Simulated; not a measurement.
Relaxed sheet of LuAs:

```
CELL_PARAMETERS angstrom
4.59946 0.00000 0.00000
-2.29973 3.98325 0.00000
0.00000 0.00000 28.00000
ATOMIC_POSITIONS crystal
Lu 0.33333 0.66667 0.50000
As 0.66667 0.33333 0.50000
```

Level of theory: DFT PBE+D3(BJ), scalar-relativistic, plane waves, PAW. Settings: cutoff 420 eV, Γ-centred mesh 9×9×1 on the computed 2-atom cell, Gaussian smearing of 0.02 eV; no spin polarisation. No periodic images along c.

Atoms relax at each strain; gaps are the least on the k mesh and, where one was run, the band path; stress is positive in compression. Unstrained, the thickness is 0.000 Å; its gap was read on the k mesh alone and doesn't compare with the rows, so it is left out.

Problem. How does it respond to strain along x (y held)?

Solution. 
```json
{"strain (%)": "-2", "ΔE (meV/cell)": "9.2", "σxx (N/m)": "0.81", "σyy (N/m)": "0.78", "gap": "1.61 eV"}
{"strain (%)": "+2", "ΔE (meV/cell)": "9.2", "σxx (N/m)": "-0.79", "σyy (N/m)": "-0.69", "gap": "1.60 eV"}
{"strain (%)": "+5", "ΔE (meV/cell)": "55.4", "σxx (N/m)": "-1.89", "σyy (N/m)": "-1.56", "gap": "1.56 eV"}
```

Spin-orbit coupling is left out, which matters for the bands of heavy elements. The sheet is a generated trial structure of the honeycomb type, which may not exist.

The stresses at ±2 % give C11 = 40 N/m along the strain and C12 = 37 N/m across it. The energy's curvature, (ΔE₊ + ΔE₋)/(ε²·A) with A = 18.32 Å², gives 40 N/m for C11.

Wall time of the runs with 2 atoms in the input, where recorded: PBE+D3(BJ) cell relaxation, 69 s; PBE+D3(BJ) relaxation (3 runs), 53 s to 1.8 min each. They ran on 2 threads of Arm Neoverse V1. The times give a sense of scale, and aren't a controlled comparison. The hosts were shared, so the times are rough. The program was a development build.
